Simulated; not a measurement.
A strain series on CsH (rocksalt): uniaxial along z, other directions held

CsH (rocksalt), relaxed with r2SCAN in a plane-wave code, then strained (uniaxial along z, other directions held; changes of length per length, axes as in the cell below) with the atoms relaxed again within the symmetry that is left. It is cubic, Fm-3m (No. 225); a = 6.379 Å in the conventional setting, 32.44 Å³ an atom. Around Cs lie 6 H at 3.19 Å; around H lie 6 Cs at 3.19 Å. The values are computed, spin-unpolarised, and not measurements.

```
CELL_PARAMETERS angstrom
0.00000 3.18927 3.18927
3.18927 0.00000 3.18927
3.18927 3.18927 0.00000
ATOMIC_POSITIONS crystal
Cs 0.00000 0.00000 0.00000
H 0.50000 0.50000 0.50000
```

Gaps are the least over each mesh (PBE 8×8×8, r2SCAN 8×8×8, HSE06 6×6×6 when unstrained) and the special points, which keep their unstrained names; stress is the change from the unstrained cell, compression positive.

| strain (%) | gap, PBE (eV) | gap, r2SCAN (eV) | gap, HSE06 (eV) | edges, HSE06 | stress along the strain, r2SCAN (GPa) | energy rise, r2SCAN (meV/atom) |
| --- | --- | --- | --- | --- | --- | --- |
| -5.86 | 2.237 | 2.586 | 3.173 | L | +2.03 | 10.8 |
| 0.0 | 2.332 | 2.682 | 3.261 | L | 0.00 | 0.0 |
| +1.79 | 2.349 | 2.699 | 3.275 | L | -0.40 | 0.7 |
| +3.69 | 2.363 | 2.713 | 3.287 | L | -0.73 | 2.9 |
| +4.37 | 2.367 | 2.717 | 3.290 | L | -0.84 | 4.0 |

Between zero and the nearest strains the slope of the HSE06 gap against strain is +0.015 eV per percent for negative and +0.008 for positive strain.

Spin-orbit coupling is left out.

The meshes of the hybrids are coarse, so their gaps aren't converged to the digits shown.

Wall times with 2 atoms in the input: PBE single point (5 runs), 0.74 to 5 s each; r2SCAN single point (5 runs), 1.9 to 9.7 s each; HSE06 single point (5 runs), 28 s to 4 min each. They ran on 2 to 4 threads of Arm Neoverse N1 or Arm Neoverse V1 (where recorded). Launch command of the longest: `dft run input.yaml --threads 4 --pin off --max-ram 3686MiB --backend cpu --events-out ev --progress --plain --runs-dir out`. Each time covers all that its run computed. Some hosts were shared, so the times are rough. The program was a development build.
